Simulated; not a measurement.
Method: DFT PBE, scalar-relativistic, plane waves, PAW. All cells share a 420 eV cutoff and Γ-centred k meshes spaced at most about 0.3 Å⁻¹ (about 0.25 or finer for metals, 2π included). No spin polarisation.

Temperature and zero-point effects are left out.

Compare these two cells of SrZr5O, each relaxed at this level.

A.

```xyz
7
Lattice="2.5587 -4.5472 0.0000 2.5587 4.5472 0.0000 0.0000 0.0000 6.6122" Properties=species:S:1:pos:R:3 pbc="T T T"
Sr    2.5587    0.0000    0.0000
Zr    2.5587    3.0790    4.8872
Zr    2.5587   -3.0790    4.8872
Zr    2.5587    3.0790    1.7250
Zr    2.5587   -3.0790    1.7250
Zr    2.5587    0.0000    3.3061
O     0.0000    0.0000    0.0000
```

B.

```xyz
14
Lattice="3.7774 0.0000 0.0000 0.0000 3.7774 0.0000 0.0000 0.0000 21.3600" Properties=species:S:1:pos:R:3 pbc="T T T"
Sr    0.0000    1.8887    1.2716
Sr    1.8887    0.0000   20.0884
Zr    0.0000    1.8887   11.4759
Zr    1.8887    0.0000    9.8841
Zr    1.8887    0.0000    3.5289
Zr    0.0000    1.8887   17.8310
Zr    0.0000    1.8887    5.1372
Zr    1.8887    0.0000   16.2228
Zr    0.0000    1.8887   14.6509
Zr    1.8887    0.0000   13.0906
Zr    1.8887    0.0000    6.7091
Zr    0.0000    1.8887    8.2694
O     1.8887    0.0000    1.3418
O     0.0000    1.8887   20.0182
```

Question: Which would you expect to be lower, and how large is the difference?

Answer: B is lower, by 122 meV/atom. A has space group Cmmm (No. 65), 22.0 Å³/atom and no gap on its mesh; B has space group P4/nmm (No. 129), 21.8 Å³/atom and no gap. In A, around Sr lie 2 O at 2.56 Å and 14 Zr at 3.31–3.53 Å; Zr on a site of symmetry m is surrounded by 1 O at 2.27 Å, 4 Zr at 2.94–3.16 Å, 4 Zr at 3.35–3.46 Å and 3 Sr at 3.42–3.53 Å; O is surrounded by 4 Zr at 2.27 Å and 2 Sr at 2.56 Å; 1 more site not described. In B, Sr has 5 O at 2.61–2.67 Å, 4 Zr at 3.50 Å, 8 Sr at 3.69–3.78 Å and 1 Zr at 3.87 Å; Zr on its first site is surrounded by 10 Zr at 3.11–3.21 Å and 4 Zr at 3.78 Å; O is surrounded by 1 Zr at 2.19 Å and 5 Sr at 2.61–2.67 Å; 4 more sites not described. Both come from invented guesses.

Cells relaxed within their symmetry can be saddle points.
